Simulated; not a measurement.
# YbSn (CuAu type): other levels of theory at one geometry

An exercise on one series of results from a longer session: the logs are not shown, and one member is left open.

Program: an electronic-structure code. Level of theory: DFT at several levels, plane waves, PAW. These are calculated values, not measurements.

2 further runs of the same task are left out: 1 that didn't finish, 1 set aside as unsound or not needed.

## The structure to begin with

It takes space group P4/mmm (No. 123, tetragonal). Conventional cell: a = 3.490 Å, b = 3.490 Å, c = 4.427 Å, α = 90.00°, β = 90.00°, γ = 90.00°. Yb (site symmetry 4/mmm) has 8 Sn at 3.32 Å and 4 Yb at 3.49 Å as nearest neighbours. Sn (site symmetry 4/mmm) has 8 Yb at 3.32 Å and 4 Sn at 3.49 Å as nearest neighbours.

Coordinates:

```
Yb Sn
1.0
     3.49033    0.00000    0.00000
     0.00000    3.49033    0.00000
     0.00000    0.00000    4.42691
Yb Sn
1 1
Direct
  0.00000 0.00000 0.00000
  0.50000 0.50000 0.50000
```

An earlier run at PBE left this cell at 26.965 Å³/atom and 0.00 GPa (10×10×8 mesh), no gap.

Levels to run: PBE+SOC; r²SCAN; PBEsol; LDA. Hardware: 2 threads of AMD EPYC 9R45 (Zen 5), shared host.

Set-up of the first run:

The input, input.yaml:

```yaml
crystal:
  lattice:
    - [3.490328496, 0.0, 0.0]
    - [0.0, 3.490328496, 0.0]
    - [0.0, 0.0, 4.4269145956]
  atoms:
    - { symbol: Yb, position: [0.0, 0.0, 0.0] }
    - { symbol: Sn, position: [0.5, 0.5, 0.5] }
basis:
  ecutwfc: 420
  ecutrho_ratio: 4
kpoints:
  mp_grid: { grid: [10, 10, 8] }
hamiltonian:
  xc: pbe
scf:
  occupations: { method: gaussian, width: 0.05 }
output:
  forces: true
  stress: true
  eigenvalues: true
  populations: true
  hubbard: { sites: [{ species: Yb, l: f }] }
  dos: { projected: true, de: 0.02 }
  write_density: true
  write_potential: true
  elf: true
  volumetric_format: npy
magnetization:
  noncollinear: true
  spin_orbit: true
```

Command:

```console
> dft run input.yaml --threads 2 --pin off --max-ram 2662MiB --backend cpu --events-out ev --progress --plain --runs-dir out
```

Steps of the session up to this table: PBE+SOC; r²SCAN; PBEsol; LDA.

One of the session's tables, all rows but one given; the rest of the session is left out.

| level | pressure (GPa) |
| --- | --- |
| PBE | 0.0 |
| LDA | -4.9 |
| PBEsol | ? |
| PBE+SOC | -0.3 |
| r²SCAN | -1.2 |

Q: Estimate the row for PBEsol from the others.

The run gave: pressure (GPa): -2.9. In the column «pressure (GPa)» it lies between LDA (-4.9) and r²SCAN (-1.2).

The pressure runs from -4.9 GPa (LDA) to 0.0 GPa (PBE); a negative pressure means that level wants a smaller cell, a positive one a larger cell. Total energies of different levels have different zeros and can't be compared.

Wall times with 2 atoms in the input: PBEsol single point, 1.3 s; LDA single point, 1.5 s; r2SCAN single point, 4.3 s; PBE single point, 7 s; PBE single point with spin-orbit coupling, 11 s. They ran on 2 threads of AMD EPYC 9R45 (Zen 5). Each time covers all that its run computed. The machines were shared, and the program was a development build.
